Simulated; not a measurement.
## Structure optimisation: zirconium, bcc

These are results of DFT, BLYP, plane waves (420 eV) with PAW, scalar-relativistic, not measurements. (PAW data from PBE, frozen cores regenerated.)

k-point mesh 12×12×12, Fermi-Dirac smearing 0.1 eV, no spin polarisation. Cell and atoms relax.

Starting structure:

```yaml
crystal:
  lattice:
    - [-1.7987839886, 1.7987839886, 1.7987839886]
    - [1.7987839886, -1.7987839886, 1.7987839886]
    - [1.7987839886, 1.7987839886, -1.7987839886]
  atoms:
    - { symbol: Zr, position: [0.0, 0.0, 0.0] }
hamiltonian:
  xc: blyp
  pseudopotentials:
    kind: paw
    paw:
      Zr: "pseudopotentials/Zr.paw"
basis:
  ecutwfc: 420
  fft_grid_basis: typed
kpoints:
  mp_grid: { grid: [12, 12, 12], shift: [0, 0, 0] }
magnetization:
  spin_polarized: false
scf:
  occupations: { method: fermi_dirac, width: 0.1 }
relax:
  max_steps: 60
  f_tol: 0.01
  cell: {}
```

Problem. What cell does the relaxation end in?

Solution. Im-3m with a = 3.621 Å; 23.74 Å³ per atom against 23.28 at the start (2.0 %).

Problem. How much energy does the relaxation gain?

Solution. 2.3 meV per atom.

Time and hardware: the BLYP relaxation behind this took 2.7 s on 2 threads of Arm Neoverse V1. The host was shared with other jobs. The program was a development build.
